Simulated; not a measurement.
Computed with DFT PBE, scalar-relativistic, plane waves, PAW. All cells share a 420 eV cutoff and Γ-centred k meshes spaced about 0.3 Å⁻¹ or finer (0.25 for metals, 2π included). No spin polarisation.

Relaxed structures of MgCd₂Se, with energies over the first row. Coordination counts Cd or Mg atoms around Se (for each partner element, those within 1.25 times its shortest distance or 1.15 times the sum of covalent radii, where it is the nearest in units of that sum or under 1.3; a plus sign parts groups by distance over the sum of covalent radii).

```json
{"#": "1", "form": "I4/mmm", "sites": "Mg 2a; Cd 4e; Se 2b", "V (Å³/atom)": "24.4", "coordination": "Se 6", "ΔE (meV/atom)": "0"}
{"#": "2", "form": "Pmm2", "sites": "Mg 1c; Cd 1d, 1a; Se 1b", "V (Å³/atom)": "25.1", "coordination": "Se 4+2+2", "ΔE (meV/atom)": "77"}
```

A further structure, relaxed alike:

```cif
data_structure
_symmetry_space_group_name_H-M 'P4/nmm:1'
_symmetry_Int_Tables_number 129
_cell_length_a 3.9280
_cell_length_b 3.9280
_cell_length_c 12.0975
_cell_angle_alpha 90.000
_cell_angle_beta 90.000
_cell_angle_gamma 90.000
_cell_volume 186.66
loop_
_atom_site_label
_atom_site_type_symbol
_atom_site_symmetry_multiplicity
_atom_site_Wyckoff_symbol
_atom_site_fract_x
_atom_site_fract_y
_atom_site_fract_z
_atom_site_occupancy
Mg1 Mg 2 c 0.00000 0.50000 0.87656 1
Cd1 Cd 2 c 0.00000 0.50000 0.33975 1
Cd2 Cd 2 c 0.50000 0.00000 0.41489 1
Se1 Se 2 c 0.00000 0.50000 0.10992 1
```

Problem. Where does it fall in the ranking, and at what energy?

Solution. It is the lowest, 70 meV/atom below row 1, with space group P4/nmm (No. 129) and 23.3 Å³/atom. Counting Cd or Mg atoms around Se, this cell and row 1 both have Se 6. Around Mg lie 5 Se at 2.78–2.82 Å; around Cd on its first site lie 1 Se at 2.78 Å and 5 Cd at 2.92–2.97 Å; Cd on its second site is surrounded by 5 Cd at 2.92–2.97 Å; around Se lie 1 Cd at 2.78 Å and 5 Mg at 2.78–2.82 Å.

The further cell has imaginary phonons (to 58i cm⁻¹ on its k mesh, which matters in a metal), so it may be a saddle point. Other cells relaxed within their symmetry can be saddle points. Some candidate types were left out of the draw beforehand, so a known form may be missing.

Wall time of the runs, where recorded: PBE cell relaxation (3 runs, 4 to 8 atoms), 2.9 to 12 min each on one thread; PBE phonon run, 30 min on 3 threads. They ran on Intel Xeon at 2.7 GHz. Launch command of the longest: `dft run input.yaml --threads 3 --pin off --max-ram 7680MiB --backend cpu --events-out ev --progress --plain --runs-dir out`. This isn't a like-for-like benchmark. The hosts were shared, and the program was a development build.
